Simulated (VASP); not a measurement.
The system is Ni5C2, a slab with vacuum.

```
Ni C
1.0
     2.49200    0.00000    0.00000
    -1.24600    2.15814    0.00000
     0.00000    0.00000   23.18600
Ni C
5 2
Cartesian
  0.0000 0.0000 6.5000
  0.0000 1.4388 8.5340
  1.2460 0.7194 10.5680
  0.0000 0.0000 12.6020
  0.0000 1.4388 14.6360
  0.0000 1.4388 16.6860
  1.2460 0.7194 16.6860
```

The cell was built by a generator and needn't be a form met in nature.

Base run:

```yaml
Program: VASP 6.6.1
Functional: PBE
Potentials_or_basis: VASP PAW PBE potentials, release 64 (Ni, C)
Cutoff: 520 eV
k_mesh: 12 × 12 × 1
Occupations: fermi-dirac, width 0.05 eV
Spin: collinear spin, ferromagnetic start
Starting_moments: "[1.0, 1.0, 1.0, 1.0, 1.0, 0.0, 0.0] μB"
```

Its results: band gap on the k mesh none (metal or under the smearing width); net moment 3.13 μB per cell; site moments Ni +0.69, +0.70, +0.66, +0.62, +0.51; C -0.02, +0.04 μB; largest force 0.371 eV/Å.

Task: The run is repeated on the same cell with these changes: functional from PBE to LDA; potentials or basis from VASP PAW PBE potentials, release 64 (Ni, C) to VASP PAW LDA potentials, release 64 (Ni, C). What comes out?

Result: Band gap on the k mesh none (metal or under the smearing width); net moment 2.70 μB per cell; site moments Ni +0.59, +0.61, +0.56, +0.51, +0.43; C -0.01, +0.03 μB; largest force 0.743 eV/Å.

Wall time of the runs with 7 atoms in the input: LDA single point, 8 min; PBE single point, 9.9 min. They ran on one MPI rank of Intel Xeon Platinum 8488C (Sapphire Rapids). Launch command: `mpirun -np 1 vasp_std > vasp.out`. Each time covers all that its run computed. The hosts were shared with other jobs, which can slow a run.
